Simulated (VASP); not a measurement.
# C: equation of state in the RPA

C, Fd-3m (no. 227), 2 atoms in the cell. PBE, RPA total energies; PAW potentials C_GW (PBE set).

k mesh of the exchange step: 8 × 8 × 8; Volumes (share of the given one): 0.92, 0.96, 1, 1.04, 1.08.

## Input

INCAR.step1:
```
  ISMEAR = 0
  SIGMA = 0.05
  EDIFF = 1E-8
  PREC = Accurate
  LASPH = T
  LREAL = F
  LCHARG = F
  ENCUT = 600
  GGA = PE
  LWAVE = T
  ALGO = Normal
  KPAR = 4
```

INCAR.step2, as INCAR.step1 but for:
```
- LWAVE = T
- ALGO = Normal
+ ALGO = Eigenval
+ NELM = 1
+ LWAVE = F
+ PRECFOCK = Fast
+ LHFCALC = T
+ AEXX = 1.0
+ ALDAC = 0.0
+ AGGAC = 0.0
+ HFRCUT = -1
```

INCAR.step3:
```
  ISMEAR = 0
  SIGMA = 0.05
  EDIFF = 1E-8
  PREC = Accurate
  LASPH = T
  LREAL = F
  LCHARG = F
  ENCUT = 600
  GGA = PE
  ALGO = ACFDT
  NOMEGA = 10
  LWAVE = F
  PRECFOCK = Fast
  ESF_SPLINES = T
```

KPOINTS.step1:
```
k-points
0
Gamma
  8 8 8
```

KPOINTS.step3:
```
k-points
0
Gamma
  6 6 6
```

POSCAR.step1:
```
C
1.0
    0.0000000000      1.7344857350      1.7344857350
    1.7344857350      0.0000000000      1.7344857350
    1.7344857350      1.7344857350      0.0000000000
C
2
Direct
    0.7500000000      0.7500000000      0.7500000000
    0.5000000000      0.5000000000      0.5000000000
```

POSCAR.step4:
```
C
1.0
    0.0000000000      1.7592674508      1.7592674508
    1.7592674508      0.0000000000      1.7592674508
    1.7592674508      1.7592674508      0.0000000000
C
2
Direct
    0.7500000000      0.7500000000      0.7500000000
    0.5000000000      0.5000000000      0.5000000000
```

POSCAR.step7:
```
C
1.0
    0.0000000000      1.7833700000      1.7833700000
    1.7833700000      0.0000000000      1.7833700000
    1.7833700000      1.7833700000      0.0000000000
C
2
Direct
    0.7500000000      0.7500000000      0.7500000000
    0.5000000000      0.5000000000      0.5000000000
```

POSCAR.step10:
```
C
1.0
    0.0000000000      1.8068380860      1.8068380860
    1.8068380860      0.0000000000      1.8068380860
    1.8068380860      1.8068380860      0.0000000000
C
2
Direct
    0.7500000000      0.7500000000      0.7500000000
    0.5000000000      0.5000000000      0.5000000000
```

POSCAR.step13:
```
C
1.0
    0.0000000000      1.8297118824      1.8297118824
    1.8297118824      0.0000000000      1.8297118824
    1.8297118824      1.8297118824      0.0000000000
C
2
Direct
    0.7500000000      0.7500000000      0.7500000000
    0.5000000000      0.5000000000      0.5000000000
```

Commands (each step's output is kept before the next begins):
```
cat potpaw_PBE.64/C_GW/POTCAR > POTCAR
cp INCAR.step1 INCAR
cp KPOINTS.step1 KPOINTS
cp POSCAR.step1 POSCAR
mpirun -np 4 vasp_std > vasp.out
cp INCAR.step2 INCAR
mpirun -np 4 vasp_std > vasp.out
rm WAVECAR CHG
cp INCAR.step3 INCAR
cp KPOINTS.step3 KPOINTS
mpirun -np 4 vasp_std > vasp.out
rm WAVECAR CHG
cp INCAR.step1 INCAR
cp KPOINTS.step1 KPOINTS
cp POSCAR.step4 POSCAR
mpirun -np 4 vasp_std > vasp.out
cp INCAR.step2 INCAR
mpirun -np 4 vasp_std > vasp.out
rm WAVECAR CHG
cp INCAR.step3 INCAR
cp KPOINTS.step3 KPOINTS
mpirun -np 4 vasp_std > vasp.out
rm WAVECAR CHG
cp INCAR.step1 INCAR
cp KPOINTS.step1 KPOINTS
cp POSCAR.step7 POSCAR
mpirun -np 4 vasp_std > vasp.out
cp INCAR.step2 INCAR
mpirun -np 4 vasp_std > vasp.out
rm WAVECAR CHG
cp INCAR.step3 INCAR
cp KPOINTS.step3 KPOINTS
mpirun -np 4 vasp_std > vasp.out
rm WAVECAR CHG
cp INCAR.step1 INCAR
cp KPOINTS.step1 KPOINTS
cp POSCAR.step10 POSCAR
mpirun -np 4 vasp_std > vasp.out
cp INCAR.step2 INCAR
mpirun -np 4 vasp_std > vasp.out
rm WAVECAR CHG
cp INCAR.step3 INCAR
cp KPOINTS.step3 KPOINTS
mpirun -np 4 vasp_std > vasp.out
rm WAVECAR CHG
cp INCAR.step1 INCAR
cp KPOINTS.step1 KPOINTS
cp POSCAR.step13 POSCAR
mpirun -np 4 vasp_std > vasp.out
cp INCAR.step2 INCAR
mpirun -np 4 vasp_std > vasp.out
rm WAVECAR CHG
cp INCAR.step3 INCAR
cp KPOINTS.step3 KPOINTS
mpirun -np 4 vasp_std > vasp.out
```

## Result

- RPA volume at rest (Å³/atom): 5.69
- RPA bulk modulus (GPa): 438
- PBE volume at rest (Å³/atom): 5.70
- PBE bulk modulus (GPa): 434
- Exact exchange without correlation: volume at rest (Å³/atom): 5.56
- Exact exchange without correlation: bulk modulus (GPa): 511

Energy against volume (meV/atom, each curve from its lowest point):

| Volume (Å³/atom) | PBE | Exact exchange, no correlation | RPA total |
|---|---|---|---|
| 5.218 | 62 | 32.6 | 61 |
| 5.445 | 15.9 | 0.1 | 15.2 |
| 5.672 | 0 | 0 | 0 |
| 5.899 | 9.1 | 26.9 | 9.8 |
| 6.126 | 39 | 76.3 | 40.6 |

VASP 6.6.1 took 964 s on 4 cores (AMD EPYC 7R43 (Zen 3)), a shared host.
